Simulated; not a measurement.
# NaScSe2 (NaFeO2 type): response to moved atoms and strain, part 2 of 2

How does NaScSe2 (NaFeO2 type) push back when it is distorted? Each run changes the relaxed cell in one way.

DFT PBE, scalar-relativistic, plane waves, PAW. The steps go on from the part before.

## Step 6: All atoms moved at random (σ = 0.15 Å), cell strained at random (1 %)

Contents of input.yaml:

```yaml
crystal:
  lattice:
    - [1.9684636697, 1.2036217294, 7.1054892044]
    - [-1.9711104227, 1.2634234403, 7.0964664107]
    - [0.0504664244, -2.1479330164, 7.0488333184]
  atoms:
    - { symbol: Na, position: [0.5249646675, 0.458008323, 0.5207966828] }
    - { symbol: Sc, position: [-0.1266784403, 0.0786664959, 0.0458783401] }
    - { symbol: Se, position: [0.2676366751, 0.2818782112, 0.2378658544] }
    - { symbol: Se, position: [0.8340770977, 0.68144697, 0.6954591228] }
basis:
  ecutwfc: 420
  ecutrho_ratio: 4
kpoints:
  mp_grid: { grid: [10, 10, 10] }
hamiltonian:
  xc: pbe
scf:
  occupations: { method: gaussian, width: 0.05 }
output:
  forces: true
  stress: true
  eigenvalues: true
```

Command:

```sh
> dft run input.yaml --threads 2 --pin off --max-ram 2662MiB --backend cpu --events-out ev --progress --plain --runs-dir out
```

Log, shortened:

```text
Warning: RAYON_NUM_THREADS=2 ignored (pool sized by the plan → 2); use --threads N
[...]
Pseudopotentials: kind: paw
Pseudopotential: Na, paw, valence charge 9, recommended cutoff 420 eV (normal), Na.paw
Pseudopotential: Sc, paw, valence charge 11, recommended cutoff 420 eV (normal), Sc.paw
Pseudopotential: Se, paw, valence charge 16, recommended cutoff 420 eV (normal), Se.paw
Functional definition: PBE
[...]
Crystal: 4 atoms, lattice volume = 94.320 Å³
Basis set: ecut = 420 eV, 1867 PW (Γ), FFT grids on a1−a3, −a1+a2, a3, exchange–correlation on 54×54×100 points (8 copies of the dense FFT grid, shifted against one another)
Bands: 32, of which v1, the nominal top of the filled ones, is band 26 counted from 1 (25 counted from 0)
Symmetry: 1 space group operations
Space group: P1 (ITA 1), of the structure as read, at distance tolerance 4.6e-5 Å
k-points: 504 of 1000 (time reversal used)
[...]
SCF iter   1: F=—  HF=-14565.994064 eV  |F-HF|=—  |Δ(HF+E_count)|=         —  Δρ=1.08e-3  dr2=7.88e-4  ethr=1.77e-3  ⟨swp⟩=6.0  Hψ=64710  notcnv=0
[...]
SCF iter   7: F=-14565.994355 eV  HF=-14565.994355 eV  |F-HF|=9.48e-9  |Δ(HF+E_count)|=   7.31e-9  Δρ=2.61e-6  dr2=8.03e-9  ethr=1.92e-10  ⟨swp⟩=4.4  Hψ=56387  notcnv=0
[...]
SCF converged after 7 iterations
Free energy (F): -14565.994355 eV
[...]
E sigma→0 (E₀):  -14565.994355 eV
Fermi energy:    7.853564 eV
[...]
--- Forces (eV/Å), atoms counted from 1 ---
  atom   1  Na     0.03952978     0.19406648    -0.09638430
  atom   2  Sc     2.41962458     0.95404526     0.28559022
  atom   3  Se    -1.49854983    -1.01723390    -1.40420055
  atom   4  Se    -0.96059417    -0.13086958     1.21503879
[...]
--- Stress (GPa, compression-positive) ---
        4.970641       1.489525       2.254028
        1.489525       4.358900       1.791039
        2.254028       1.791039       5.946168
  P = ⅓ Tr σ = 5.0919 GPa (50.919 kbar)
--- Band table (eV; the first three rows and the last of 504) ---
[...]
```

Wall time 55 s (2 threads of Arm Neoverse V2, shared host); peak memory 1.2 GiB.

This gives: volume 23.580 Å³/atom, pressure 5.09 GPa, gap on the mesh 2.06 eV.

Forces on the atoms, as numbers:

```tsv
atom	x (eV/Å)	y (eV/Å)	z (eV/Å)
Na1	0.040	0.194	-0.096
Sc2	2.420	0.954	0.286
Se3	-1.499	-1.017	-1.404
Se4	-0.961	-0.131	1.215
```

## Step 7: All atoms moved at random (σ = 0.03 Å), cell strained at random (1 %)

Contents of input.yaml:

```yaml
crystal:
  lattice:
    - [2.0635226332, 1.0703432484, 7.0919489688]
    - [-1.9320157504, 1.0994444957, 7.0499738697]
    - [0.0909558609, -2.3069729015, 7.093378146]
  atoms:
    - { symbol: Na, position: [0.5015697267, 0.5045686441, 0.495326599] }
    - { symbol: Sc, position: [-0.0039081846, -0.0011120834, 0.003651604] }
    - { symbol: Se, position: [0.2527715351, 0.2666832012, 0.2625447449] }
    - { symbol: Se, position: [0.7495669228, 0.729860238, 0.7384770521] }
basis:
  ecutwfc: 420
  ecutrho_ratio: 4
kpoints:
  mp_grid: { grid: [10, 10, 10] }
hamiltonian:
  xc: pbe
scf:
  occupations: { method: gaussian, width: 0.05 }
output:
  forces: true
  stress: true
  eigenvalues: true
```

Command:

```sh
> dft run input.yaml --threads 2 --pin off --max-ram 2662MiB --backend cpu --events-out ev --progress --plain --runs-dir out
```

Log, shortened:

```text
Warning: RAYON_NUM_THREADS=2 ignored (pool sized by the plan → 2); use --threads N
[...]
[... 5 set-up lines as earlier in the session ...]
[...]
Crystal: 4 atoms, lattice volume = 95.910 Å³
Basis set: ecut = 420 eV, 1895 PW (Γ), FFT grids on a1−a3, a2−a3, a2, exchange–correlation on 54×54×100 points (8 copies of the dense FFT grid, shifted against one another)
Bands: 32, of which v1, the nominal top of the filled ones, is band 26 counted from 1 (25 counted from 0)
[... 2 set-up lines as earlier in the session ...]
k-points: 504 of 1000 (time reversal used)
[...]
SCF iter   1: F=—  HF=-14566.715106 eV  |F-HF|=—  |Δ(HF+E_count)|=         —  Δρ=7.11e-4  dr2=4.32e-4  ethr=1.77e-3  ⟨swp⟩=6.0  Hψ=60634  notcnv=0
[...]
SCF iter   6: F=-14566.715325 eV  HF=-14566.715325 eV  |F-HF|=3.83e-8  |Δ(HF+E_count)|=   1.72e-7  Δρ=6.29e-6  dr2=6.84e-8  ethr=1.92e-10  ⟨swp⟩=4.2  Hψ=56485  notcnv=0
[...]
SCF converged after 6 iterations
Free energy (F): -14566.715325 eV
[...]
E sigma→0 (E₀):  -14566.715325 eV
Fermi energy:    7.420792 eV
[...]
--- Forces (eV/Å), atoms counted from 1 ---
  atom   1  Na     0.01192399    -0.01979660    -0.03587801
  atom   2  Sc     0.01894186     0.03017783     0.09807164
  atom   3  Se     0.19076080    -0.03632179     0.11017252
  atom   4  Se    -0.22162396     0.02594346    -0.17235352
[...]
--- Stress (GPa, compression-positive) ---
       -1.560787       0.306466      -1.091827
        0.306466      -0.450088       0.299145
       -1.091827       0.299145      -1.623310
  P = ⅓ Tr σ = -1.2114 GPa (-12.114 kbar)
--- Band table (eV; the first three rows and the last of 504) ---
[...]
```

It took 47 s on 2 threads of Arm Neoverse V2, shared host; peak memory 1.2 GiB.

This gives: volume 23.977 Å³/atom, pressure -1.21 GPa, gap on the mesh 1.12 eV.

Forces on the atoms, as numbers:

```tsv
atom	x (eV/Å)	y (eV/Å)	z (eV/Å)
Na1	0.012	-0.020	-0.036
Sc2	0.019	0.030	0.098
Se3	0.191	-0.036	0.110
Se4	-0.222	0.026	-0.172
```

## Step 8: Results

What follows sums up all 2 parts.

| change | change of free energy (meV/atom) | largest force (eV/Å) | largest change of stress (GPa) |
| --- | --- | --- | --- |
| atom 3 (Se) moved 0.2 Å along x | 16.86 | 0.700 | 1.55 |
| atom 4 (Se) moved 0.05 Å along z | 1.99 | 0.317 | 0.63 |
| strain e1 = +0.03, atoms carried along | 6.25 | 0.119 | 2.76 |
| strain e5 = +0.03, atoms carried along | 2.55 | 0.135 | 1.17 |
| all atoms moved at random (σ = 0.15 Å), cell strained at random (1 %) | 188.13 | 2.617 | 5.95 |
| all atoms moved at random (σ = 0.03 Å), cell strained at random (1 %) | 7.89 | 0.282 | 1.62 |

Moving atom 3 by 0.20 Å meets a restoring force of 0.682 eV/Å along the move, a force constant of about 3.4 eV/Å². Moving atom 4 by 0.05 Å meets a restoring force of 0.316 eV/Å along the move, a force constant of about 6.3 eV/Å². The strain e1 = +0.03 changes that stress component by -2.76 GPa (compression positive), a ratio of 92 GPa; that is a secant over a finite strain with the atoms carried along, not the elastic constant. The strain e5 = +0.03 changes that stress component by -1.17 GPa (compression positive), a ratio of 39 GPa; that is a secant over a finite strain with the atoms carried along, not the elastic constant. No change lowers the energy by more than 0.5 meV/atom; other distortions weren't tried.
